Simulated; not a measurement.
## Ga started on an As site in zincblende GaAs, 64 atoms, charge −1

All numbers come from an electronic-structure code (PAW, plane waves, no spin–orbit coupling) at the single k point (¼, ¼, ¼) without its symmetry partners. The atoms were relaxed with PBEsol in a fixed cell; other functionals are single points on those atoms unless said otherwise. The valence top and gap of the host come from its small cell on a dense mesh, with the band extrema sought between the mesh points, lined up by the mean potential, PBEsol gap 0.42 eV, r²SCAN gap 0.99 eV. The charge correction uses an assumed dielectric constant of 12.9.

Relaxed structure:

```
CELL_PARAMETERS angstrom
11.32000 0.00000 0.00000
0.00000 11.32000 0.00000
0.00000 0.00000 11.32000
ATOMIC_POSITIONS crystal
Ga 0.00031 0.99983 0.99830
Ga 0.00049 0.00036 0.50031
Ga 0.00043 0.50061 0.99996
Ga 0.99836 0.50096 0.49944
Ga 0.50070 0.00032 0.99997
Ga 0.50098 0.99899 0.49896
Ga 0.49904 0.49857 0.00171
Ga 0.50399 0.50387 0.50390
Ga 0.62716 0.62578 0.62115
Ga 0.25004 0.24985 0.99944
Ga 0.25003 0.25013 0.50073
Ga 0.24922 0.74998 0.99988
Ga 0.25128 0.74916 0.49867
Ga 0.75027 0.24866 0.00035
Ga 0.74961 0.25139 0.49894
Ga 0.75035 0.74974 0.99903
Ga 0.74567 0.74789 0.50074
Ga 0.25043 0.99987 0.24985
Ga 0.25044 0.99880 0.74920
Ga 0.24955 0.50104 0.25043
Ga 0.25061 0.49870 0.74869
Ga 0.75032 0.00128 0.24789
Ga 0.75010 0.99793 0.74770
Ga 0.75026 0.49982 0.25104
Ga 0.74279 0.50350 0.75296
Ga 0.99996 0.25044 0.24993
Ga 0.99895 0.25031 0.74926
Ga 0.00096 0.75006 0.24823
Ga 0.99757 0.74955 0.74778
Ga 0.50116 0.24950 0.25023
Ga 0.49900 0.25067 0.74900
Ga 0.49984 0.75013 0.25086
Ga 0.50360 0.74468 0.75258
As 0.12478 0.12466 0.12423
As 0.12515 0.12490 0.62381
As 0.12544 0.62433 0.12414
As 0.12512 0.62484 0.62426
As 0.62459 0.12519 0.12416
As 0.62500 0.12517 0.62427
As 0.62506 0.62490 0.12493
As 0.37385 0.37385 0.12639
As 0.37478 0.37458 0.62245
As 0.37504 0.87470 0.12398
As 0.37750 0.87242 0.62489
As 0.87494 0.37495 0.12419
As 0.87241 0.37737 0.62573
As 0.87548 0.87524 0.12357
As 0.87501 0.87493 0.62075
As 0.37490 0.12490 0.37501
As 0.37491 0.12412 0.87407
As 0.37521 0.62301 0.37426
As 0.37385 0.62358 0.87621
As 0.87520 0.12510 0.37445
As 0.87418 0.12421 0.87318
As 0.87618 0.62726 0.37285
As 0.87519 0.62344 0.87488
As 0.12464 0.37511 0.37526
As 0.12440 0.37471 0.87417
As 0.12516 0.87499 0.37440
As 0.12447 0.87358 0.87284
As 0.62323 0.37500 0.37431
As 0.62419 0.37274 0.87720
As 0.62702 0.87712 0.37186
As 0.62436 0.87516 0.87496
```

Chemical potentials μ are those of reference phases of the elements at zero temperature by the same functional (the usual solids, diamond for C, grey Sn, and the molecules H2, N2, O2, F2, Cl2, Br2 and S8).

| functional | E(defect) − E(host) − Σ nμ + q·E_VBM (eV) | monopole (eV) | alignment (eV) | formation energy at E_F = VBM (eV) | moment (μB) | wall time, shared host |
| --- | --- | --- | --- | --- | --- | --- |
| PBEsol | 2.13 | 0.14 | 0.04 | 2.31 | 1.0 | 9.4 s on NVIDIA H100 (relaxation) |

(1) Estimate the formation energy and moment that r²SCAN gives on these atoms.

(2) How does the monopole term follow by hand for this cubic cell?

r²SCAN one-electron levels near the gap (the ten most localised at most), from the host's valence top, not corrected for the charge's images:

| level (eV) | spin | filling | atoms sharing it | element of the atom with most weight |
| --- | --- | --- | --- | --- |
| 0.05 | up | 1.00 | 22.0 | spread |
| 0.09 | up | 1.00 | 19.1 | Ga |
| 0.14 | down | 1.00 | 17.7 | Ga |
| 0.44 | down | 0.00 | 13.4 | Ga |

All elements are taken at their own reference at once; growth conditions shift these energies, within the limits that competing phases set.

One k point and a cell of this size can leave errors of several tenths of an eV in such numbers.

## Answers

(1) 2.75 eV at E_F = VBM (2.56 eV before the monopole term 0.14 eV and the alignment 0.05 eV), moment 1.0 μB.

(2) q²·α·e²/(4πε₀)/(2εL) with the Madelung constant α = 2.837 and e²/4πε₀ = 14.40 eV·Å: 1 × 2.837 × 14.40 / (2 × 12.9 × 11.320) = 0.14 eV.
